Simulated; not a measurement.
# A free layer of GdBi

The task here is to estimate one member of a computed series from the others.

Program: an electronic-structure code. Level of theory: DFT PBE+U+D3(BJ), scalar-relativistic, plane waves, PAW. These are calculated values, not measurements.

3 further runs of the same task are left out: 3 set aside as unsound or not needed.

### The system as given

Symmetry: P4/mmm, No. 123, tetragonal system. Conventional cell: a = 4.341 Å, b = 4.341 Å, c = 28.000 Å, α = 90.00°, β = 90.00°, γ = 90.00°. Gd (site symmetry 4/mmm) is surrounded by 4 Bi at 3.07 Å. Bi (site symmetry 4/mmm) is surrounded by 4 Gd at 3.07 Å.

Structure file:

```
Gd Bi
1.0
     4.34113    0.00000    0.00000
     0.00000    4.34113    0.00000
     0.00000    0.00000   28.00000
Gd Bi
1 1
Cartesian
  0.0000 0.0000 14.0002
  2.1706 2.1706 13.9998
```

This is the layer as relaxed in an earlier run (-21729.2908 eV a cell), work function 3.32 eV.

Set-up of the first run:

Along c the cell is not periodic, so the sheet has no images above or below.

The input, input.yaml:

```yaml
crystal:
  lattice:
    - [4.4279570585, 0.0, 0.0]
    - [0.0, 4.4279570585, 0.0]
    - [0.0, 0.0, 28.0]
  atoms:
    - { symbol: Gd, position: [0.0, 0.0, 0.500006971], spin: 7.78 }
    - { symbol: Bi, position: [0.5, 0.5, 0.499993029] }
  periodic: [true, true, false]
basis:
  ecutwfc: 420
kpoints:
  mp_grid: { grid: [10, 10, 1] }
  band_path:
    path:
      - [0, 0, 0]
      - [0.5, 0, 0]
      - [0.5, 0.5, 0]
      - [0, 0.5, 0]
      - [0, 0, 0]
      - [0.5, 0.5, 0]
    npoints: 8
hamiltonian:
  xc: pbe
  dispersion: d3bj
  hubbard: { sites: [{ species: Gd, l: f, u_eff: 6.0 }] }
scf:
  occupations: { method: gaussian, width: 0.1 }
  lower_state_search: "off"
output:
  forces: true
  stress: true
  eigenvalues: true
  populations: true
  write_density: true
  write_potential: true
  elf: true
  volumetric_format: npy
magnetization:
  spin_polarized: true
relax:
  adjacent_minimum: "off"
  f_tol: 0.01
  max_steps: 40
```

Started as:

```sh
$ dft run input.yaml --threads 4 --pin off --max-ram 10240MiB --backend cpu --events-out ev --progress --plain --runs-dir out
```

Steps of the session up to this table: Biaxial strain: +2 %; Biaxial strain: -2 %; +4 % Biaxial strain; Biaxial strain: -4 %; Biaxial strain: +7 %.

One table of the session follows, with a row left open; its other results are not shown here.

It belongs to the step «Response to biaxial strain». 

| strain (%) | energy (meV/cell) |
| --- | --- |
| -4 | 165.0 |
| -2 | 38.4 |
| 0 | 0.0 |
| +2 | ? |
| +4 | 125.8 |
| +7 | 351.5 |

**Question.** Estimate the row for strain (%) = +2.

Worked estimate for «energy (meV/cell)». A straight line through the neighbours (0, 0.0) and (4, 125.8) gives 0.0 + (125.8 − 0.0) × (2 − 0) / (4 − 0) = 62.9; a parabola fitted to 4 rows on both sides gives 35.5.

As computed: energy (meV/cell): 33.5. In «energy (meV/cell)» the line misses by +29.4 and the parabola by +2.0.

Limits of these values: Atoms relax at each strain within the cell's symmetry; the sheet stays flat, and buckling was not tested. The magnetic state reached may not be the lowest one. Warnings in the runs' records: xc potential rough in thin density, filled band counts differ across k points, structure snapped to symmetry, stress scf threshold loose.

Wall time of the runs with 2 atoms in the input, where recorded: PBE+U+D3(BJ) relaxation (5 runs), 22 to 29 s each; PBE+U+D3(BJ) single point, 57 s; PBE+U+D3(BJ) cell relaxation, 69 s. They ran on 4 threads of Arm Neoverse V2. This isn't a like-for-like benchmark. The hosts were shared, so the times are rough. The program was a development build.
